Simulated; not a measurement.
**Lattice dynamics at Γ of ZrSnO4 (cubic fluorite sites, P4/mmm)**

Perturbation theory with PBEsol in a PAW code on the PBEsol cell, ground state and force constants on a 6×6×4 mesh. These are computed values for a spin-unpolarised cell that may be hypothetical; none is a measurement.

The symmetry is P4/mmm (No. 123, tetragonal); conventional cell a = 3.593 Å, c = 5.081 Å, 10.93 Å³ an atom. Around Sn lie 8 O at 2.20 Å; around O lie 2 Sn at 2.20 Å and 2 Zr at 2.20 Å; around Zr lie 8 O at 2.20 Å.

```cif
data_structure
_symmetry_space_group_name_H-M 'P4/mmm'
_symmetry_Int_Tables_number 123
_cell_length_a 3.5932
_cell_length_b 3.5932
_cell_length_c 5.0814
_cell_angle_alpha 90.000
_cell_angle_beta 90.000
_cell_angle_gamma 90.000
_cell_volume 65.61
loop_
_atom_site_label
_atom_site_type_symbol
_atom_site_symmetry_multiplicity
_atom_site_Wyckoff_symbol
_atom_site_fract_x
_atom_site_fract_y
_atom_site_fract_z
_atom_site_occupancy
Sn1 Sn 1 a 0.00000 0.00000 0.00000 1
O1 O 4 i 0.00000 0.50000 0.75039 1
Zr1 Zr 1 d 0.50000 0.50000 0.50000 1
```

Optical modes without the longitudinal term (negative means imaginary):
```
ω (cm⁻¹)  degeneracy  IR intensity, summed over the level ((D/Å)²/amu)
    -368           1                                              0.00
     120           2                                              0.00
     143           2                                              2.72
     261           1                                             51.49
     264           2                                            100.72
     320           1                                              3.37
     497           1                                              0.00
     510           2                                              0.00
     531           2                                              0.42
     649           1                                              0.00
```

One optical level at Γ is imaginary (368i cm⁻¹, printed negative), so this structure is unstable at this level. The program warns that the force constants, and all that is formed from them, aren't settled on this k mesh. Of the real levels 5 are infrared active, the strongest at 264 cm⁻¹.

ε∞: 5.80 along x and y, 6.31 along z. Born charges, averaged over directions: Sn +4.71, O -2.63, Zr +5.80 e.

For comparison, on the r2SCAN cell the mean ε∞ is 5.22 with r2SCAN (ground state on 6×6×4; least gap 1.33 eV).

No spin-orbit coupling is included; it can move band edges with weight on the heavy atoms by tenths of an eV.

Cost: 7 timed runs behind this took 2 to 50 s of wall time each (median 7.9 s), on 4 threads of Intel Xeon Platinum 8488C (Sapphire Rapids). Among them: PBE band structure (6 atoms), 2 s; r2SCAN single point (6 atoms), 3 s; PBEsol relaxation (6 atoms), 5.4 s; r2SCAN relaxation (6 atoms), 7.9 s; PBE relaxation (6 atoms), 12 s; PBEsol phonon run, 43 s. Launch command: `dft run input.yaml --threads 4 --pin off --max-ram 6451MiB --backend cpu --events-out ev --progress --plain --runs-dir out`. This isn't a like-for-like benchmark. The hosts were shared, so the times are rough. The program was a development build.
